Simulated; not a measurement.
Theory: DFT PBE, scalar-relativistic, plane waves, PAW. All cells share a 420 eV cutoff and Γ-centred k meshes spaced at most about 0.3 Å⁻¹ (about 0.25 or finer for metals, 2π included). No spin polarisation.

Each guess is relaxed in cell and atoms at zero pressure, on a coarse mesh first where it starts far from rest and then on a converged one. The steps can't lower the symmetry of the start, but it can rise. Energies are static (0 K, no zero-point motion).

Two unrelaxed guesses for La2BeSe4:

A.

Space group Cmmm (No. 65). a = 8.056 Å, b = 11.239 Å, c = 3.887 Å, α = 90.00°, β = 90.00°, γ = 90.00°
```
atom  site  symmetry       x       y       z
  La    4f     ..2/m  0.2500  0.7500  0.5000
  Be    2a       mmm  0.0000  0.0000  0.0000
  Se    4h       2mm  0.2334  0.0000  0.5000
  Se    4i       m2m  0.5000  0.7400  0.0000
```

B.

Space group R3m:H (No. 160). a = 6.721 Å, b = 6.721 Å, c = 15.627 Å, α = 90.00°, β = 90.00°, γ = 120.00°
```
atom  site  symmetry       x       y       z
  La    3a        3m  0.3333  0.6667  0.3659
  La    3a        3m  0.3333  0.6667  0.7907
  Be    3a        3m  0.3333  0.6667  0.1486
  Se    9b        .m  0.4417  0.5583  0.5032
  Se    3a        3m  0.3333  0.6667  0.6466
```

Problem. Do they relax into the same structure? If not, which is lower?

Solution. No. A ends lower, by 1.02 eV/atom. A: Cmmm at 25.1 Å³/atom → Cmmm at 29.4 Å³/atom; B: R3m at 29.1 Å³/atom → R-3m at 45.8 Å³/atom. Counting Se atoms around Be and La (those within 1.25 times the shortest such distance or 1.15 times the sum of covalent radii; a plus sign parts nearer from farther groups; the shortest distance is added where it is long for a bond), the end of A has La 6, Be 4+2 from 2.6 Å and the end of B has La 4, Be 12+6 from 4.7 Å. End of A. Conventional cell: a = 8.949 Å, b = 11.577 Å, c = 3.971 Å. Around La lie 6 Se at 2.96–3.00 Å; Be has 4 Se at 2.55 Å and 2 Se at 3.06 Å; Se on a site of symmetry 2mm is surrounded by 2 Be at 2.55 Å, 2 La at 2.96 Å and 1 Se at 3.21 Å; 1 more site not described. End of B. Conventional cell: a = 9.404 Å, c = 12.570 Å. La has 4 Se at 2.81–2.83 Å and 1 Be at 3.45 Å; Be has 2 La at 3.45 Å; around Se on a site of symmetry 2/m lie 2 La at 2.81 Å and 2 Se at 3.43 Å; 1 more site not described.

Ends held by symmetry can be saddle points.
